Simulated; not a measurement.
# Which arrangement of a defect in rocksalt NaF is lowest?

Calculated with an electronic-structure code (density functional theory, PAW, plane waves); no spin–orbit coupling unless a column names it. Supercell F31Na31Nb, charge 0, a = 9.260 Å, b = 9.260 Å, c = 9.260 Å, α = 90.00°, β = 90.00°, γ = 90.00°, the single k point (¼, ¼, ¼) without its symmetry partners. All starts hold the same atoms, so total energies compare directly. Each was relaxed with PBEsol in a fixed cell; other functionals are single points on PBEsol atoms.

Starts (places in fractions of the cell):
- start 1: Nb started on a Na site and a F vacancy, 4.01 Å apart on the ideal sites at (0.500, 0.500, 0.500; 0.250, 0.250, 0.250)
- start 2: Nb started on a Na site and a F vacancy, 2.31 Å apart on the ideal sites at (0.500, 0.500, 0.500; 0.250, 0.500, 0.500)
- start 3: Nb started on a Na site and a F vacancy, 5.18 Å apart on the ideal sites at (0.500, 0.500, 0.500; 0.250, 0.000, 0.500)
- start 4: Nb started on a Na site and a F vacancy, 6.95 Å apart on the ideal sites at (0.500, 0.500, 0.500; 0.250, 0.000, 0.000)

Question: Which start is likely to end lowest, and by about how much?

Answer: PBEsol: start 2, by 0.79 eV over the next; HSE06: start 2, by 0.97 eV over the next.

| start | PBEsol energy above the lowest (eV) | HSE06 energy above the lowest (eV) | moment (μB; PBEsol, HSE06) | nearest atoms at the end (Å) |
| --- | --- | --- | --- | --- |
| start 1 | 0.79 | 0.97 | 3.0; 3.0 | F 2.22, F 2.23, F 2.23, F 2.23 |
| start 2 | 0.00 | 0.00 | 3.0; 3.0 | F 2.24, F 2.24, F 2.24, F 2.24 |
| start 3 | 0.83 | 1.01 | 3.0; 3.0 | F 2.20, F 2.20, F 2.22, F 2.22 |
| start 4 | 0.91 | 1.10 | 3.0; 3.0 | F 2.22, F 2.22, F 2.22, F 2.22 |

The functionals agree on the lowest. By HSE06 the Boltzmann weight of the second against the lowest is about 1e-05 at 1000 K, before site counts and vibrations. By HSE06, against the pair started farthest apart (start 4), the nearest (start 2) lies 1.10 eV lower; the far pair isn't yet free of its partner and images.

Nearest atoms count from the first placed atom, else from the first vacant site. Each end is a point of small forces, not tested as a minimum, and a lower structure may exist that no start reached.

Wall times with 63 atoms in the input: PBEsol relaxation (4 runs), 8.3 to 11 s each; HSE06 single point (4 runs), 35 to 36 s each. They ran on one NVIDIA GB300 GPU, with 8 threads of Arm Neoverse V2. Launch command: `dft run in.yaml --threads 8 --pin off --max-ram 118750MiB --runs-dir r --events-out ev --progress --plain --backend cuda --devices 0,`. Each time covers all that its run computed. The hosts were shared, so the times are rough. The program was a development build.
